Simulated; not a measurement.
A plane-wave run on LuH2

Input file of the program:

```yaml
crystal:
  lattice:
    - [-2.445572, 0.011806, 2.447251]
    - [2.547977, -5.037238, 2.526044]
    - [2.40933, 4.922202, 2.43462]
  atoms:
    - { symbol: Lu, position: [0.929953, 0.986351, 0.007614] }
    - { symbol: Lu, position: [0.974644, 0.470484, 0.518229] }
    - { symbol: Lu, position: [0.507038, 0.008171, 0.486931] }
    - { symbol: Lu, position: [0.579482, 0.502081, 0.014125] }
    - { symbol: H, position: [0.053085, 0.136019, 0.315983] }
    - { symbol: H, position: [0.974046, 0.615847, 0.883412] }
    - { symbol: H, position: [0.490166, 0.109343, 0.889361] }
    - { symbol: H, position: [0.549399, 0.605364, 0.361672] }
    - { symbol: H, position: [0.006381, 0.356476, 0.12479] }
    - { symbol: H, position: [0.985888, 0.908807, 0.637552] }
    - { symbol: H, position: [0.501488, 0.371778, 0.585604] }
    - { symbol: H, position: [0.598904, 0.882887, 0.098344] }
kpoints:
  mp_grid: { grid: [5, 3, 3], shift: [0.0, 0.5, 0.0] }
magnetization:
  spin_polarized: false
scf:
  occupations: { method: fermi_dirac }
  lower_state_search: "off"
  max_iter: 200
hamiltonian:
  pseudopotentials: { kind: paw }
  xc: pbe
basis:
  ecutwfc: 420
  fft_grid_basis: typed
output:
  forces: true
  stress: true
  eigenvalues: true
  bader: true
  populations: true
  elf: true
  write_potential: true
  volumetric_format: npy
  dos:
    e_range: [-12, 8]
    de: 0.05
    projected: { site_lists: { H: [H], Lu: [Lu] } }
checkpoint:
  read: saved_state
```

The saved state is an earlier solution for the same cell, perhaps on another mesh. 

Parts of the output:

```
SCF iter   1: F=—  Δρ=1.34e-3  dr2=7.78e-4
SCF iter   2: F=—  Δρ=7.46e-4  dr2=3.25e-4
SCF iter   3: F=—  Δρ=2.70e-4  dr2=7.64e-5
SCF iter   4: F=—  Δρ=1.48e-4  dr2=1.66e-5
SCF iter   5: F=—  Δρ=4.97e-5  dr2=1.92e-6
SCF iter   6: F=—  Δρ=3.07e-5  dr2=7.11e-7
SCF iter   7: F=—  Δρ=1.60e-5  dr2=1.98e-7
SCF iter   8: F=-59060.5846 eV  Δρ=4.89e-6  dr2=3.03e-8
Free energy (F): -59060.5846 eV
Harris-Foulkes:  -59060.5846 eV  (|F-HF|=6.66e-9)
Internal energy: -59060.4714 eV  (E = F + TS)
E sigma→0 (E₀):  -59060.5280 eV
Entropy (-TS):   -0.1132 eV (-9.435 meV/atom)
Fermi energy:    14.0206 eV
--- Forces (eV/Å), atoms counted from 1 ---
  atom   1  Lu    -6.4000    -6.6573     4.2826
  atom   2  Lu    -1.1789    -2.8697     1.7723
  atom   3  Lu     0.1403     1.2881    -0.5912
  atom   4  Lu     1.6986     0.7729    -2.6697
  atom   5  H      1.0062     1.6046     1.0873
  atom   6  H     -0.9806    -1.0558     1.1810
  atom   7  H      0.3208    -0.7748    -0.2688
  atom   8  H      0.9386     0.1324     0.2513
  atom   9  H     -0.2307     0.2450     0.4140
  atom  10  H     -0.5467     0.2394    -0.1578
  atom  11  H      0.7481     1.3571    -0.5613
  atom  12  H      4.4844     5.7181    -4.7397
--- Stress (GPa, compression-positive) ---
       12.6219       8.8528      -7.7769
        8.8528      14.6786      -3.4944
       -7.7769      -3.4944      14.2786
  P = ⅓ Tr σ = 13.8597 GPa (138.597 kbar)
--- Löwdin populations: 12 sites ---
  site symbol       q [e]
     0     Lu     24.8625
     1     Lu     24.7005
     2     Lu     24.6079
     3     Lu     24.6666
     4      H      1.1112
     5      H      1.1323
     6      H      1.1415
     7      H      1.1477
     8      H      1.1368
     9      H      1.1539
    10      H      1.1253
    11      H      1.0849
  spilling = 0.0012 (of n_electrons = 108.0000)
--- Bader charges: 12 sites ---
  site symbol  charge [e]  shift [e]
     0     Lu      1.4847     0.0013
     1     Lu      1.4936     0.0004
     2     Lu      1.5207     0.0000
     3     Lu      1.5218     0.0006
     4      H     -0.7546     0.0004
     5      H     -0.8057     0.0004
     6      H     -0.7153     0.0001
     7      H     -0.7478     0.0001
     8      H     -0.7092     0.0001
     9      H     -0.7577     0.0001
    10      H     -0.7949     0.0004
    11      H     -0.7357     0.0009
```

Absolute energies hang on the potentials; compare differences alone.

Origin: a strained cell with displaced atoms, so it need not be a known compound. Caveats: the k mesh is coarse if the cell is a metal; atoms or cell far from equilibrium.

Cost: the run behind this (12 atoms in its input) needed 2 min of wall time on 2 threads (processor not recorded). The program was a development build.
